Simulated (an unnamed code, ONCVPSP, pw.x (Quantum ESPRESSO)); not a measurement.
What a changed setting does to a pw.x run (bcc Th)

Potential: optimised norm-conserving Vanderbilt (ONCV), ONCVPSP 4.0.1.1 (patched build), PBE; core [Xe] 4f14 5d10, reference 6s2 6p6 6d2 7s2; waves: 6s+7s: rc 2.50 bohr, ncon 3, nbas 8, qcut 3.9 1/bohr, 2 projectors; 6p: rc 3.20 bohr, ncon 3, nbas 7, qcut 4.8 1/bohr, 2 projectors, debl 1.4 Ha; 6d: rc 4.00 bohr, ncon 3, nbas 8, qcut 4 1/bohr, 2 projectors, debl 3.1 Ha; f scattering state at 0.09 Ha: rc 3.25 bohr, ncon 4, nbas 8, qcut 5.4 1/bohr, 2 projectors, debl 3.5 Ha; local part: polynomial inside 1.85 bohr (lpopt 5, dvloc0 0 Ha); core correction: Teter function fitted to the true core (icmod 2), fcfact 0.55. In the f channel the program set the typed energies aside and used -0.140, 3.360 Ha.

The reference run (k-mesh 12³, cutoffs 50/200 Ry, Fermi–Dirac 0.01 Ry, mixing_beta 0.4, conv_thr 1e-9, no spin) gives -0.41 GPa at 32.879 Å³/atom, where all-electron LAPW gives -0.33 GPa. This run, with its own iteration cap, changes k-mesh points per axis to 3.

```
&control
  calculation='scf', prefix='x', pseudo_dir='./', outdir='./tmp', tstress=.true., disk_io='none'
/
&system
  ibrav=0, nat=1, ntyp=1, ecutwfc=50, ecutrho=200, nbnd=14,
  occupations='smearing', smearing='fd', degauss=0.01
/
&electrons
  conv_thr=1e-09, mixing_beta=0.4, electron_maxstep=50
/
ATOMIC_SPECIES
Th 1.0 Th.UPF
CELL_PARAMETERS angstrom
  -2.01814734 2.01814734 2.01814734
  2.01814734 -2.01814734 2.01814734
  2.01814734 2.01814734 -2.01814734
ATOMIC_POSITIONS crystal
Th 0.0000 0.0000 0.0000
K_POINTS automatic
3 3 3 0 0 0
```

```bash
pw.x < Th.scf.in > Th.scf.out
```

Problem. How does the run end?

Solution. It converges in 7 iterations; the free energy moves by -53.9 meV/atom and the pressure by -3.76 GPa.

```
Message from routine setup:
     using ibrav=0 with symmetry is DISCOURAGED, use correct ibrav instead
     lattice parameter (alat)  =       6.6056  a.u.
     unit-cell volume          =     221.8785 (a.u.)^3
     number of electrons       =        12.00
     number of Kohn-Sham states=           14
     kinetic-energy cutoff     =      50.0000  Ry
     charge density cutoff     =     200.0000  Ry
     scf convergence threshold =      1.0E-09
     Exchange-correlation= PBE
     number of k points=     4  Fermi-Dirac smearing, width (Ry)=  0.0100
     iteration #  1     ecut=    50.00 Ry     beta= 0.40
     total energy              =     -94.80316666 Ry
     estimated scf accuracy    <       0.00332034 Ry
     iteration #  2     ecut=    50.00 Ry     beta= 0.40
     total energy              =     -94.80325571 Ry
     estimated scf accuracy    <       0.00059920 Ry
     iteration #  3     ecut=    50.00 Ry     beta= 0.40
     total energy              =     -94.80333686 Ry
     estimated scf accuracy    <       0.00006458 Ry
     iteration #  4     ecut=    50.00 Ry     beta= 0.40
     total energy              =     -94.80334404 Ry
     estimated scf accuracy    <       0.00000121 Ry
     iteration #  5     ecut=    50.00 Ry     beta= 0.40
     total energy              =     -94.80334433 Ry
     estimated scf accuracy    <       0.00000020 Ry
     iteration #  6     ecut=    50.00 Ry     beta= 0.40
     total energy              =     -94.80334435 Ry
     estimated scf accuracy    <          4.9E-09 Ry
     iteration #  7     ecut=    50.00 Ry     beta= 0.40
     the Fermi energy is    15.2614 ev
!    total energy              =     -94.80334436 Ry
     estimated scf accuracy    <          7.5E-10 Ry
     smearing contrib. (-TS)   =      -0.01055333 Ry
     The total energy is F=E-TS. E is the sum of the following terms:
     one-electron contribution =       0.53350946 Ry
     hartree contribution      =       6.62795975 Ry
     xc contribution           =     -33.24889138 Ry
     ewald contribution        =     -68.70536886 Ry
     convergence has been achieved in   7 iterations
          total   stress  (Ry/bohr**3)                   (kbar)     P=      -41.75
     Message from routine punch:
     Nothing written, as per user request (disk_io='none')
```

The run took about 1.4 s on one core of a shared host (Neoverse-V1, 32 threads, 247 GiB, load 19).

Quantum ESPRESSO was version 7.5.
